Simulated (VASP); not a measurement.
# PbS: on-the-fly training of a machine-learned force field

PbS, Fm-3m (no. 225), 16 atoms in the cell. PBE, machine-learned force field (on-the-fly training); PAW potentials Pb, S (PBE set).

Atoms in the training cell: 16; Temperature the field is meant for (K): 500; Ensemble of the training: NpT, Langevin, temperature ramp.

## Input

INCAR:
```
SYSTEM = PbS
  PREC = Normal
  ENCUT = 340
  EDIFF = 1E-6
  ISMEAR = 0
  SIGMA = 0.05
  ALGO = Normal
  LREAL = Auto
  LASPH = .True.
  NELM = 80
  NELMIN = 4
  LWAVE = .False.
  LCHARG = .False.
  GGA = PE
  KPAR = 4
  NCORE = 2
  IBRION = 0
  NSW = 4500
  POTIM = 2
  TEBEG = 150
  TEEND = 650
  ISYM = 0
  MDALGO = 3
  LANGEVIN_GAMMA = 10 10
  ISIF = 3
  RANDOM_SEED = 392293 0 0
  LANGEVIN_GAMMA_L = 5
  PMASS = 100
  ML_LMLFF = .True.
  ML_MODE = train
  NWRITE = 0
  ML_MCONF = 600
  ML_MB = 1200
```

KPOINTS:
```
k-points
0
Monkhorst-Pack
  2 2 2
```

POSCAR:
```
PbS
1.0
    0.000000000000      5.931500000000      5.931500000000
    5.931500000000      0.000000000000      5.931500000000
    5.931500000000      5.931500000000      0.000000000000
Pb S
8 8
Direct
   -0.003898453304      0.001386155011     -0.009498080412
    0.004174193849     -0.003064460398      0.507317467949
    0.002612894222      0.504961032482     -0.010551328230
   -0.013126576403      0.500650858652      0.515885764897
    0.513965270513     -0.011913016205      0.002219698776
    0.502454080803     -0.014220675831      0.496699291603
    0.497106813955      0.495677675247     -0.002043229600
    0.493900889993      0.500136726887      0.505460964797
    0.243815362602      0.239564658930      0.264579026410
    0.245462332692      0.252786118207      0.744616932019
    0.256434578436      0.743182188914      0.243774714937
    0.244235290814      0.751757051793      0.745164424215
    0.749802272046      0.252471544687      0.236489134045
    0.765154178681      0.242094453090      0.746683934118
    0.755908601202      0.732947000643      0.246844114328
    0.739996518507      0.739889549554      0.760444840264
```

Commands:
```
cat potpaw_PBE.64/Pb/POTCAR potpaw_PBE.64/S/POTCAR > POTCAR
# POSCAR: the crystal's sites, moved at random by about 0.06 A along each axis
mpirun -np 8 vasp_std > vasp.out
cp ML_ABN ../ML_AB.train
cp ML_FFN ../ML_FF.train
```

## Result

- MD steps with a DFT calculation: 218
- MD steps: 4500
- Force error on the training data while learning (meV/Å): 14.3
- Energy error on the training data while learning (meV/atom): 0.467
- Last threshold of the force error (eV/Å): 0.0108

Errors on the training data as learning went on:

| MD step | Energy (meV/atom) | Forces (meV/Å) | Stress (kbar) |
|---|---|---|---|
| 1 | 0.391 | 14.2 | 6.32 |
| 5 | 0.013 | 11.0 | 0.05 |
| 10 | 0.005 | 7.5 | 0.07 |
| 44 | 0.015 | 7.0 | 0.30 |
| 571 | 0.114 | 7.8 | 0.29 |
| 927 | 0.168 | 7.4 | 0.29 |
| 1242 | 0.168 | 8.2 | 0.28 |
| 1486 | 0.215 | 8.9 | 0.26 |
| 2090 | 0.257 | 10.0 | 0.30 |
| 2482 | 0.297 | 10.7 | 0.32 |
| 2966 | 0.353 | 11.6 | 0.34 |
| 3194 | 0.420 | 12.4 | 0.36 |
| 4231 | 0.455 | 13.7 | 0.38 |
| 4500 | 0.467 | 14.3 | 0.39 |

DFT calculations in each fifth of the run: 57, 53, 39, 42, 27.

ML_LOGFILE:
```
ML_LOGFILE 0.2.5

* MEMORY INFORMATION ********************

Estimated memory consumption for ML force field generation (MB):

Persistent allocations for force field  :    139.8
|
|-- CMAT for basis  :     25.3
|-- SINV for basis  :      6.3
|-- FMAT for basis  :     84.5
|-- DESC for basis  :      3.0
|-- DESC product matrix  :      3.2

Persistent allocations for ab initio data     :      1.0
|
|-- Ab initio data  :      0.9
|-- Ab initio data (new)  :      0.0

Temporary allocations for sparsification  :     44.0
|
|-- SVD matrices  :     43.9

Other temporary allocations  :     17.3
|
|-- Descriptors  :      3.2
|-- Regression  :     10.7
|-- Prediction  :      3.4

Total memory consumption  :    208.2

********************

* MACHINE LEARNING SETTINGS ********************

General settings
------------------------------------------------------------
Machine learning operation mode in strings (supertag)  :         train (I) ML_MODE
Machine learning operation mode  :             0     ML_ISTART
Machine learning force field type  :        kernel     ML_TYPE
Controls the verbosity of the output at each MD step when machine learning is used  :             1     ML_OUTPUT_MODE
[... 436 lines left out ...]

Program part                                         system clock (sec)       cpu time (sec)
---------------------------------------------------|--------------------|-------------------
Setup (file I/O, parameters,...)                   |              0.180 |              0.183
Descriptor and design matrix                       |             23.868 |             21.356
Sparsification of configurations                   |              2.811 |              2.487
Regression                                         |              4.940 |              4.479
Prediction                                         |             42.462 |             38.671
---------------------------------------------------|--------------------|-------------------
TOTAL                                              |             74.261 |             67.176

********************
```

Limits: These errors are on the data that the field was fitted to, not on fresh structures.

VASP 6.6.1 took 4262 s on 8 cores (Intel Xeon 6975P-C (Granite Rapids)), a shared host.
